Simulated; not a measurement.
Computed with DFT PBE, scalar-relativistic, plane waves, PAW. All cells share a 420 eV cutoff and Γ-centred k meshes spaced at most about 0.3 Å⁻¹ (about 0.25 or finer for metals, 2π included). Spin is collinear in cells that carry moments; the others ran without spin or lost their moments.

These are static total energies at zero pressure.

Two relaxed structures of Mn4Ga:

A. (opposed moments near 1.1 μB on the magnetic atoms, averaged by element; signs in the order of the file + + 0 − −)

```
CELL_PARAMETERS angstrom
1.28457 0.74164 10.24004
-1.28457 0.74164 10.24004
0.00000 -1.48329 10.24004
ATOMIC_POSITIONS crystal
Mn 0.20046 0.20046 0.20046
Mn 0.40351 0.40351 0.40351
Ga 0.00000 0.00000 0.00000
Mn 0.59649 0.59649 0.59649
Mn 0.79954 0.79954 0.79954
```

B. (no moments)

```
CELL_PARAMETERS angstrom
-2.66470 2.66470 2.09580
2.66470 -2.66470 2.09580
2.66470 2.66470 -2.09580
ATOMIC_POSITIONS crystal
Mn 0.70373 0.00000 0.70373
Mn 0.00000 0.29627 0.29627
Mn 0.29627 0.00000 0.29627
Mn 0.00000 0.70373 0.70373
Ga 0.50000 0.50000 0.00000
```

Task: Which would you expect to be lower, and how large is the difference?

Result: A is lower, by 112 meV/atom. A has Mn and Ga ordered on fcc sites, space group R-3m (No. 166), 11.7 Å³/atom and no gap on its mesh; B has space group I4/mmm (No. 139), 11.9 Å³/atom and no gap. Counting all near atoms (those within 1.25 times the shortest distance at each site; a plus sign parts nearer from farther groups), A has Mn 12, Ga 12 and B has Mn 3+6, Ga 16. Their magnetic states differ too, which can make part of the margin. Even the lower one lies +0.12 eV/atom against the reference forms of the elements (uncorrected), so neither is stable at this level. Origin: A, reached from a Materials Project cell; B, invented. Shaken at random and relaxed again, B falls into a cell with Mn and Ga ordered on fcc sites, space group I4/m (No. 87), 231 meV/atom lower and the lowest form computed, so it is a saddle point or a shallow minimum.

The magnetic state reached may not be the lowest. Cells without such a test can be saddle points. Some structure types and database cells were kept out of the candidates from the start, so a known form may be missing.
